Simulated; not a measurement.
Method: DFT PBE, scalar-relativistic, plane waves, PAW. Settings: cutoff 420 eV, Γ-centred meshes spaced at most about 0.3 Å⁻¹, and about 0.25 Å⁻¹ or finer for metals (2π included), Gaussian smearing. No spin polarisation.

Each guess is relaxed in cell and atoms at zero pressure, on a coarse mesh first where it starts far from rest and then on a converged one. The steps can't lower the symmetry of the start, but it can rise. Energies are static (0 K, no zero-point motion).

Two unrelaxed guesses for IrRu4:

A.

Space group I4/m (No. 87). a = 5.982 Å, b = 5.982 Å, c = 3.783 Å, α = 90.00°, β = 90.00°, γ = 90.00°
```json
{"atom": "Ru", "site": "8h", "symmetry": "m..", "x": "0.2000", "y": "0.6000", "z": "0.5000"}
{"atom": "Ir", "site": "2b", "symmetry": "4/m..", "x": "0.0000", "y": "0.0000", "z": "0.5000"}
```

B.

Space group P6_3/mmc (No. 194). a = 2.705 Å, b = 2.705 Å, c = 21.368 Å, α = 90.00°, β = 90.00°, γ = 120.00°
```csv
atom,site,symmetry,x,y,z
Ru,4f,3m.,0.3333,0.6667,0.6500
Ru,4f,3m.,0.3333,0.6667,0.0500
Ir,2c,-6m2,0.3333,0.6667,0.2500
```

Question: Which guess leads to the lower structure, and by how much?

Answer: B ends lower, by 66 meV/atom. A: I4/m at 13.5 Å³/atom → I4/m at 13.9 Å³/atom; B: P6_3/mmc at 13.5 Å³/atom → P6_3/mmc at 13.9 Å³/atom. Counting all near atoms (those within 1.25 times the shortest distance at each site), the end of A and the end of B both have Ru 12, Ir 12. End of A. Conventional cell: a = 6.042 Å, c = 3.821 Å. Ru is surrounded by 9 Ru at 2.67–2.72 Å and 3 Ir at 2.70–2.71 Å; Ir has 12 Ru at 2.70–2.71 Å. End of B. Conventional cell: a = 2.727 Å, c = 21.592 Å. Around Ru on its first site lie 9 Ru at 2.65–2.73 Å and 3 Ir at 2.70 Å; Ru on its second site has 12 Ru at 2.65–2.73 Å; around Ir lie 6 Ru at 2.70 Å and 6 Ir at 2.73 Å.

Ends held by symmetry can be saddle points. Spin–orbit coupling, which can matter for Ir, is left out.
